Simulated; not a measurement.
# CdSe (Pm-3m): a series of runs

Runs on CdSe. Level: PBE. Tasks: relaxation of cell and atoms.

Everything below comes from runs of the program. Logs are shortened: lines on timing, memory, paths and dates and some standing lists are left out, and cuts for length are marked.

## Step 1: The crystal as given

It takes space group Pm-3m (No. 221, cubic). Conventional cell: a = 3.557 Å, b = 3.557 Å, c = 3.557 Å, α = 90.00°, β = 90.00°, γ = 90.00°. Cd (site symmetry m-3m) has 8 Se at 3.08 Å as nearest neighbours. Se (site symmetry m-3m) has 8 Cd at 3.08 Å as nearest neighbours.

The cell was built by a generator and needn't be a form met in nature.

## Step 2: Relaxation of cell and atoms, PBE, target pressure 10 GPa, at which the enthalpy is minimised

input.yaml

```yaml
crystal:
  lattice:
    - [3.55686, 0.0, 0.0]
    - [0.0, 3.55686, 0.0]
    - [0.0, 0.0, 3.55686]
  atoms:
    - { symbol: Cd, position: [0.5, 0.5, 0.5] }
    - { symbol: Se, position: [0.0, 0.0, 0.0] }
hamiltonian:
  xc: pbe
  pseudopotentials: { kind: paw }
kpoints:
  mp_grid: { grid: [8, 8, 8] }
scf:
  occupations: { method: fermi_dirac, width: 0.05 }
output:
  forces: true
  stress: true
  eigenvalues: true
relax:
  f_tol: 0.01
  max_steps: 40
  cell: { stress_tol: 0.05, p_target: 10.0 }
```

Potentials or basis: built-in PAW.

Launch:

```
$ dft run input.yaml --threads 2 --pin off --max-ram 5632MiB --backend cpu --events-out ev --progress --plain --runs-dir out
```

Output:

```text
Warning: RAYON_NUM_THREADS=2 ignored (pool sized by the plan → 2); use --threads N
Engine: dft, aarch64-unknown-linux-gnu
Pseudopotentials: kind: paw
Pseudopotential: Cd, paw, valence charge 20, recommended cutoff 420 eV (normal), Cd.paw
Pseudopotential: Se, paw, valence charge 16, recommended cutoff 420 eV (normal), Se.paw
Functional definition: PBE
  parameter kappa = 0.804
  parameter beta = 0.06672455060314922
  exchange = pbe_x(kappa = kappa, mu = beta*pi^2/3)
  correlation = pbe_c(beta = beta)
Crystal: 2 atoms, lattice volume = 44.999 Å³
Basis set: ecut = 420 eV, 895 PW (Γ), exchange–correlation on 48×48×48 points (8 copies of the dense FFT grid, shifted against one another)
Bands: 22, of which v1, the nominal top of the filled ones, is band 18 counted from 1 (17 counted from 0)
Symmetry: 48 space group operations
Space group: Pm-3m (ITA 221), of the structure as read, at distance tolerance 3.6e-5 Å
k-points: 35 of 512
Non-local potential: Cd, projectors of the file, l = 0: 3, l = 1: 2, l = 2: 2, l = 3: 1
Non-local potential: Se, projectors of the file, l = 0: 2, l = 1: 2, l = 2: 3, l = 3: 1
PAW form: soft (Blöchl's): semilocal exchange-correlation on the pseudo side does not see the compensation charge
PAW one-centre angular grid: Cd, 590 points (default); XC on 64 Gauss nodes
PAW one-centre angular grid: Se, 590 points (default); XC on 64 Gauss nodes
Initial density: superposition of atomic densities (neutral atoms: chi_scale 0, normalization atom), corrected by the library's trained network
Initial wavefunctions: pseudopotential atomic-orbital guess
Functional: x = pbe(κ = 0.804, μ = 0.2195149727645171), c = pbe(β = 0.06672455060314922)
SCF iter   1: F=—  HF=-13723.599929 eV  |F-HF|=—  |Δ(HF+E_count)|=         —  Δρ=2.55e-3  dr2=5.76e-3  ethr=1.77e-3  ⟨swp⟩=5.7  Hψ=3204  notcnv=0
preconditioner: auto → Kerker (q_TF=auto, 2.629 Å⁻¹)  [metal: Δε(μ)=0.051 eV  Ē_g=11.913 eV  σ=0.050 eV  W_gap=0.24  n_scr=18 (ndim 8)  ℏωp=23.5 eV  f_vac=0.000  D(μ)=1.68/eV (n_scr^D=18)]
SCF iter   2: F=—  HF=-13723.599430 eV  |F-HF|=—  |Δ(HF+E_count)|=   4.99e-4  Δρ=1.07e-3  dr2=1.03e-3  ethr=1.60e-5  ⟨swp⟩=1.9  Hψ=1100  notcnv=0
SCF iter   3: F=—  HF=-13723.599259 eV  |F-HF|=—  |Δ(HF+E_count)|=   1.71e-4  Δρ=3.30e-4  dr2=9.40e-5  ethr=2.87e-6  ⟨swp⟩=2.1  Hψ=1172  notcnv=0
SCF iter   4: F=—  HF=-13723.599173 eV  |F-HF|=—  |Δ(HF+E_count)|=   8.64e-5  Δρ=1.58e-4  dr2=7.04e-6  ethr=2.61e-7  ⟨swp⟩=2.0  Hψ=897  notcnv=0
SCF iter   5: F=—  HF=-13723.599176 eV  |F-HF|=—  |Δ(HF+E_count)|=   2.76e-6  Δρ=3.13e-5  dr2=3.70e-7  ethr=1.95e-8  ⟨swp⟩=2.1  Hψ=898  notcnv=0
SCF iter   6: F=-13723.599176 eV  HF=-13723.599176 eV  |F-HF|=2.54e-8  |Δ(HF+E_count)|=   2.14e-7  Δρ=1.36e-5  dr2=5.74e-8  ethr=2.78e-10  ⟨swp⟩=5.0  Hψ=3389  notcnv=0
[... 45 lines left out ...]
SCF iter   5: F=—  HF=-13723.449774 eV  |F-HF|=—  |Δ(HF+E_count)|=   1.64e-9  Δρ=1.81e-6  dr2=5.92e-10  ethr=1.81e-11  ⟨swp⟩=2.0  Hψ=1256  notcnv=0
SCF iter   6: F=—  HF=-13723.449774 eV  |F-HF|=—  |Δ(HF+E_count)|=  2.55e-10  Δρ=2.70e-7  dr2=2.64e-11  ethr=1.64e-12  ⟨swp⟩=2.8  Hψ=1582  notcnv=0
SCF iter   7: F=-13723.449774 eV  HF=-13723.449774 eV  |F-HF|=1.82e-12  |Δ(HF+E_count)|=  1.09e-11  Δρ=5.77e-8  dr2=1.18e-12  ethr=1.00e-12  ⟨swp⟩=4.5  Hψ=2802  notcnv=0
SCF 5 converged in 7 iterations: F = -13723.449774 eV  dr2 = 1.18e-12
relax step   5: F+E_penalty+E_count = -13723.44977350 eV  Δ(F+E_penalty+E_count) = +1.385e-3 eV  max|allowed force component| = 1.630e-29 eV/Å  Δτ_max = 0.0000 Å  P = +9.976 GPa  Ω = 39.583 Å³  stress off target by 2.38e-2 GPa  SCF on the basis re-selected at this cell (its energy is not comparable with the rows above)  (7 SCF iters)
basis re-selected at this cell: Δ(F+E_penalty+E_count) = +1.385e-3 eV, ΔP = -0.008 GPa vs the last step (what re-selecting the basis moved, of the pressure what is left beyond the Pulay correction that the steps carried, after the strain that the cell walked since its last selection, with what the two solves' SCF thresholds leave and, on support functions, any second-order correction that the steps lacked; it is no measure of the basis error at this ecutwfc). This SCF's stress stands 2.38e-2 GPa from its target on what of the cell is left free (relax.cell.stress_tol is 5.00e-2 GPa) and its largest allowed force component is 1.63e-29 eV/Å (relax.f_tol is 1.00e-2 eV/Å): within both
SCF converged after 7 iterations
Free energy (F): -13723.449774 eV
Harris-Foulkes:  -13723.449774 eV  (|F-HF|=1.82e-12)
Internal energy: -13723.437026 eV  (E = F + TS)
E sigma→0 (E₀):  -13723.443400 eV
Entropy (-TS):   -0.012747 eV (-6.374 meV/atom)
Fermi energy:    13.798201 eV
--- Per-component energies (eV) ---
  E_band       = -698.406560
  E_kinetic    = 626.005015
  E_local      = -4869.313570  (includes V_loc(G=0)·N_el)
  E_nonlocal   = -561.569186
  E_hartree    = 2374.983965
  E_xc         = -282.041978
  E_vxc        = -321.324347  (∫ρ·V_xc dr)
  E_paw        = -5995.111709  (= ΣΔE_a)
  E_vpaw       = -322.171862  (= ΣTr[D̂ρ^β])
  E_aug_tail   = -0.000616  (compensation charges beyond the density's cutoff)
  E_ewald      = -5016.388946
  E_smearing   = -0.012747  (= −TS)
  E_closure    = 0.000000  (closes the sum)
  Σ components = -13723.449774   (vs F -13723.449774, Δ=0.00e0)
--- Forces (eV/Å), atoms counted from 1 ---
  atom   1  Cd    -0.00000000     0.00000000     0.00000000
  atom   2  Se     0.00000000     0.00000000     0.00000000
  max |Σ_I F_I| component: 3.47e-29 eV/Å
--- Stress (GPa, compression-positive) ---
        9.976188      -0.000000       0.000000
       -0.000000       9.976188       0.000000
        0.000000       0.000000       9.976188
  P = ⅓ Tr σ = 9.9762 GPa (99.762 kbar)
--- Band table (eV; the first three rows and the last of 35) ---
  k-point 0: bands = ["-88.8965", "-49.9654", "-49.9654", "-49.9654", "-33.7842", "-33.7842", "-33.7829", "-33.7829", "-33.7829", "-0.6824", "4.7416", "4.7416", "5.3215", "5.3215", "5.3215", "12.3768", "12.3768", "12.3768", "12.6287", "19.8624", "19.8624", "25.5307"]
  k-point 1: bands = ["-88.8965", "-49.9662", "-49.9653", "-49.9653", "-33.7842", "-33.7838", "-33.7830", "-33.7830", "-33.7829", "-0.5495", "4.7519", "4.7861", "5.2746", "5.2746", "5.3250", "10.6188", "12.5669", "12.5669", "14.0303", "19.9342", "20.5544", "24.4767"]
  k-point 2: bands = ["-88.8964", "-49.9682", "-49.9652", "-49.9652", "-33.7842", "-33.7832", "-33.7832", "-33.7829", "-33.7829", "-0.1894", "4.7767", "4.8647", "5.1662", "5.1662", "5.3336", "8.8540", "13.0676", "13.0676", "15.1207", "20.1324", "20.9507", "22.6300"]
  k-point 34: bands = ["-88.8959", "-49.9702", "-49.9702", "-49.9702", "-33.7841", "-33.7841", "-33.7841", "-33.7801", "-33.7801", "2.0938", "4.5173", "4.5173", "4.5173", "5.5520", "5.5520", "11.4050", "11.4050", "11.4050", "14.8927", "14.8927", "14.8927", "15.9271"]
--- Relaxed structure (4 steps of the walk, 4 accepted, 1 SCFs on fresh bases) ---
  F+E_penalty+E_count = -13723.44977350 eV   max|allowed force component| = 1.630e-29 eV/Å   (the final SCF, on the basis selected at the relaxed cell)
  cell:  # Å, volume = 39.5833 Å³
    - [3.4080338826782546, 1.348150961071065e-33, 2.0543252740130515e-33]
    - [1.348150961071065e-33, 3.4080338826782546, 0.0]
    - [2.182720603638867e-33, 0.0, 3.408033882678255]
  atoms:
    - { symbol: Cd, position: [0.49999999999999994, 0.49999999999999994, 0.5] }
    - { symbol: Se, position: [-1.4890401497572352e-34, 1.6472184286297693e-83, -3.077895743025487e-48] }
```

Wall time 5.4 s (2 threads of Arm Neoverse V1, shared host); peak memory 0.34 GiB.

What came out:

```yaml
Free_energy: -13723.4498 eV
Relaxed_volume: 19.79 Å³/atom
Relaxed_cell: a = 3.408 Å, b = 3.408 Å, c = 3.408 Å, α = 90.00°, β = 90.00°, γ = 90.00°
Space_group_after_relaxing_to_0.05_Å: Pm-3m (No. 221)
Energy_change_on_relaxing_the_enthalpy_is_what_falls: +74.7 meV/atom
Ionic_steps: 5
Pressure_after_relaxing: 10.0 GPa
Band_gap_on_the_k_mesh: none (metal or under the smearing width)
```

The path:
```tsv
step	energy change (eV)	largest force (eV/Å)	volume (Å³)
1	0.0000	0.0000	45.00
2	0.2067	0.0000	38.73
3	0.1369	0.0000	39.77
4	0.1480	0.0000	39.58
5	0.1494	0.0000	39.58
```

Final structure:
```
Cd Se
1.0
     3.40803    0.00000    0.00000
     0.00000    3.40803    0.00000
     0.00000    0.00000    3.40803
Cd Se
1 1
Cartesian
  1.7040 1.7040 1.7040
  0.0000 0.0000 0.0000
```

Caveat: the plane-wave basis is chosen anew once the cell has moved, so the energies of steps on either side of that aren't comparable.

## Step 3: Relaxation of cell and atoms, PBE, target pressure 20 GPa, at which the enthalpy is minimised

Edit input.yaml of step 2 so:

```diff
@@ -19,2 +19,6 @@
   eigenvalues: true
+  write_density: true
+  write_potential: true
+  elf: true
+  volumetric_format: npy
 relax:
@@ -22,2 +26,2 @@
   max_steps: 40
-  cell: { stress_tol: 0.05, p_target: 10.0 }
+  cell: { stress_tol: 0.05, p_target: 20.0 }
```

Potentials or basis: built-in PAW.

Launch:

```
$ dft run input.yaml --threads 2 --pin off --max-ram 5632MiB --backend cpu --events-out ev --progress --plain --runs-dir out
```

Run time: 6.8 s. Hardware: 2 threads of Arm Neoverse V1, shared host; peak memory 0.34 GiB.

Results (log left out):

| Item | Value |
| --- | --- |
| Free energy | -13723.1626 eV |
| Relaxed volume | 18.22 Å³/atom |
| Relaxed cell | a = 3.315 Å, b = 3.315 Å, c = 3.315 Å, α = 90.00°, β = 90.00°, γ = 90.00° |
| Space group after relaxing (to 0.05 Å) | Pm-3m (No. 221) |
| Energy change on relaxing (the enthalpy is what falls) | +218.3 meV/atom |
| Ionic steps | 6 |
| Pressure after relaxing | 20.0 GPa |
| Band gap on the k mesh | none (metal or under the smearing width) |

Step by step:
```tsv
step	energy change (eV)	largest force (eV/Å)	volume (Å³)
1	0.0000	0.0000	45.00
2	0.2067	0.0000	38.73
3	0.5437	0.0000	35.63
4	0.4306	0.0000	36.47
5	0.4345	0.0000	36.44
6	0.4366	0.0000	36.44
```

Final structure:
```yaml
crystal:
  lattice:
    - [3.31527, 0.00000, 0.00000]
    - [0.00000, 3.31527, 0.00000]
    - [0.00000, 0.00000, 3.31527]
  atoms:
    - { symbol: Cd, position: [0.50000, 0.50000, 0.50000] }
    - { symbol: Se, position: [0.00000, 0.00000, 0.00000] }
```

Levels at points of the mesh, in eV from the Fermi level:
```csv
k point,band 16,band 17,band 18,band 19,band 20,band 21
"(0.00, 0.00, 0.00)",-1.60,-1.60,-1.60,-0.80,6.02,6.02
"(0.00, 0.00, -0.50)",-6.90,0.24,0.24,3.25,5.29,6.50
"(0.00, -0.50, -0.50)",-5.72,-5.72,-1.70,0.24,8.03,8.03
"(-0.50, -0.50, -0.50)",-2.50,-2.50,-2.50,0.83,0.83,0.83
```

Caveat: the volume moved by over 15 %; the plane-wave basis is chosen anew once the cell has moved, so the energies of steps on either side of that aren't comparable.

## Step 4: Relaxation of cell and atoms, PBE, target pressure 30 GPa, at which the enthalpy is minimised

Edit input.yaml of step 3 so:

```diff
@@ -26,2 +26,2 @@
   max_steps: 40
-  cell: { stress_tol: 0.05, p_target: 20.0 }
+  cell: { stress_tol: 0.05, p_target: 30.0 }
```

Launch:

```
$ dft run input.yaml --threads 2 --pin off --max-ram 5632MiB --backend cpu --events-out ev --progress --plain --runs-dir out
```

It took 6.8 s on 2 threads of Arm Neoverse V1, shared host; peak memory 0.34 GiB.

The run converged. Its results:

```yaml
Free_energy: -13722.8261 eV
Relaxed_volume: 17.13 Å³/atom
Relaxed_cell: a = 3.248 Å, b = 3.248 Å, c = 3.248 Å, α = 90.00°, β = 90.00°, γ = 90.00°
Space_group_after_relaxing_to_0.05_Å: Pm-3m (No. 221)
Energy_change_on_relaxing_the_enthalpy_is_what_falls: +386.5 meV/atom
Ionic_steps: 6
Pressure_after_relaxing: 30.0 GPa
Band_gap_on_the_k_mesh: none (metal or under the smearing width)
```

Step by step:
| step | energy change (eV) | largest force (eV/Å) | volume (Å³) |
| --- | --- | --- | --- |
| 1 | 0.0000 | 0.0000 | 45.00 |
| 2 | 0.2067 | 0.0000 | 38.73 |
| 3 | 1.0151 | 0.0000 | 33.08 |
| 4 | 0.7296 | 0.0000 | 34.48 |
| 5 | 0.7705 | 0.0000 | 34.26 |
| 6 | 0.7731 | 0.0000 | 34.26 |

Final structure:
```
Cd Se
1.0
     3.24774    0.00000    0.00000
     0.00000    3.24774    0.00000
     0.00000    0.00000    3.24774
Cd Se
1 1
Direct
  0.50000 0.50000 0.50000
  0.00000 0.00000 0.00000
```

Levels at points of the mesh, in eV from the Fermi level:
```tsv
k point	band 14	band 15	band 16	band 17	band 18	band 19	band 20	band 21	band 22
(0.00, 0.00, 0.00)	-8.74	-8.74	-1.76	-1.76	-1.76	-0.49	5.98	5.98	13.26
(0.00, 0.00, -0.50)	-9.19	-8.70	-7.14	0.31	0.31	3.45	5.73	6.30	6.89
(0.00, -0.50, -0.50)	-8.42	-8.07	-6.18	-6.18	-1.79	0.25	8.29	8.29	8.88
(-0.50, -0.50, -0.50)	-8.40	-8.40	-2.57	-2.57	-2.57	0.60	0.60	0.60	2.76
```

Caveat: the volume moved by over 15 %; the plane-wave basis is chosen anew once the cell has moved, so the energies of steps on either side of that aren't comparable.

## Step 5: Overview

| cell | target pressure (GPa) | gap on the mesh (eV) | pressure (GPa) |
| --- | --- | --- | --- |
| relaxed to 10 GPa | 10 | none | 10.0 |
| relaxed to 20 GPa | 20 | none | 20.0 |
| relaxed to 30 GPa | 30 | none | 30.0 |

Alike in all rows: task relaxation of cell and atoms; level PBE; potentials or basis built-in PAW; no spin polarisation; k mesh 8 × 8 × 8; cutoff (eV) 420; smearing fermi-dirac 0.05 eV.

Caveats: the plane-wave basis is chosen anew once the cell has moved, so the energies of steps on either side of that aren't comparable; the volume moved by over 15 % (some runs).

Total energies depend on the potentials used, so only differences within one code and one set of settings carry meaning.
